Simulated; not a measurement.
# Relaxation path: CsCl TiPt (110), 3 layers

DFT, PBE, PAW with the program's default frozen-core files, scalar-relativistic; a Γ-centred 10×7×1 k mesh, Fermi–Dirac smearing of 0.08 eV, no spin polarisation. The run relaxes the atoms in the fixed cell.

Command: `dft run input.yaml --threads 2 --pin off --max-ram 4096MiB --backend cpu --events-out ev --progress --plain --runs-dir out` It took 43 s on 2 threads of Intel(R) Xeon(R) 6975P-C (Granite Rapids), on a shared host, peak memory 0.73 GiB.

```yaml
crystal:
  lattice:
    - [3.1800592154, 0.0, 0.0]
    - [0.0, 4.4972828715, 0.0]
    - [0.0, 0.0, 20.4973]
  atoms:
    - { symbol: Ti, position: [0.75, 0.25, 0.390295725] }
    - { symbol: Pt, position: [0.25, 0.75, 0.390295725] }
    - { symbol: Ti, position: [0.75, 0.75, 0.5] }
    - { symbol: Pt, position: [0.25, 0.25, 0.5] }
    - { symbol: Ti, position: [0.75, 0.25, 0.609704275] }
    - { symbol: Pt, position: [0.25, 0.75, 0.609704275] }
kpoints:
  mp_grid: { grid: [10, 7, 1] }
scf:
  occupations: { method: fermi_dirac, width: 0.08 }
hamiltonian:
  xc: pbe
  pseudopotentials: { kind: paw }
output:
  forces: true
  stress: true
  eigenvalues: true
  write_density: true
  write_potential: true
  elf: true
  volumetric_format: npy
relax:
  f_tol: 0.01
  max_steps: 40
efield:
  axis: 3
  amplitude: 0
  dipole_correction: true
```

Each step lists its free energy a cell above the last geometry, and Cartesian positions (Å) with forces (eV/Å).

The first step:

```
step 1  dF = 203.84 meV
  Ti 2.3850 1.1243 8.0000   0.0000 0.0000 -0.0981
  Pt 0.7950 3.3730 8.0000   0.0000 0.0000 0.8772
  Ti 2.3850 3.3730 10.2486   0.0000 0.0000 0.0000
  Pt 0.7950 1.1243 10.2486   0.0000 0.0000 0.0000
  Ti 2.3850 1.1243 12.4973   0.0000 0.0000 0.0981
  Pt 0.7950 3.3730 12.4973   0.0000 0.0000 -0.8772
```

Spin–orbit coupling is left out, which matters for the heavy atoms.

Question: Where does the relaxation end, and by which steps?

Answer: After 4 geometries, with a shortest distance of 2.594 Å. The further steps:
```
step 2  dF = 1.20 meV
  Ti 2.3850 1.1243 8.0063   0.0000 0.0000 -0.0743
  Pt 0.7950 3.3730 8.1954   0.0000 0.0000 0.0371
  Ti 2.3850 3.3730 10.2486   0.0000 0.0000 0.0000
  Pt 0.7950 1.1243 10.2486   0.0000 0.0000 0.0000
  Ti 2.3850 1.1243 12.4910   0.0000 0.0000 0.0743
  Pt 0.7950 3.3730 12.3019   0.0000 0.0000 -0.0371
step 3  dF = 0.54 meV
  Ti 2.3850 1.1243 7.9821   0.0000 0.0000 0.0511
  Pt 0.7950 3.3730 8.2010   0.0000 0.0000 -0.0174
  Ti 2.3850 3.3730 10.2486   0.0000 0.0000 0.0000
  Pt 0.7950 1.1243 10.2486   0.0000 0.0000 0.0000
  Ti 2.3850 1.1243 12.5152   0.0000 0.0000 -0.0511
  Pt 0.7950 3.3730 12.2963   0.0000 0.0000 0.0174
step 4  dF = 0.00 meV
  Ti 2.3850 1.1243 7.9924   0.0000 0.0000 -0.0013
  Pt 0.7950 3.3730 8.1996   0.0000 0.0000 -0.0008
  Ti 2.3850 3.3730 10.2486   0.0000 0.0000 0.0000
  Pt 0.7950 1.1243 10.2486   0.0000 0.0000 0.0000
  Ti 2.3850 1.1243 12.5049   0.0000 0.0000 0.0013
  Pt 0.7950 3.3730 12.2977   0.0000 0.0000 0.0008
step 5  dF = 0.00 meV  (same geometry, solved once more)
  Ti 2.3850 1.1243 7.9924   0.0000 0.0000 -0.0013
  Pt 0.7950 3.3730 8.1996   0.0000 0.0000 -0.0008
  Ti 2.3850 3.3730 10.2486   0.0000 0.0000 0.0000
  Pt 0.7950 1.1243 10.2486   0.0000 0.0000 0.0000
  Ti 2.3850 1.1243 12.5049   0.0000 0.0000 0.0013
  Pt 0.7950 3.3730 12.2977   0.0000 0.0000 0.0008
```
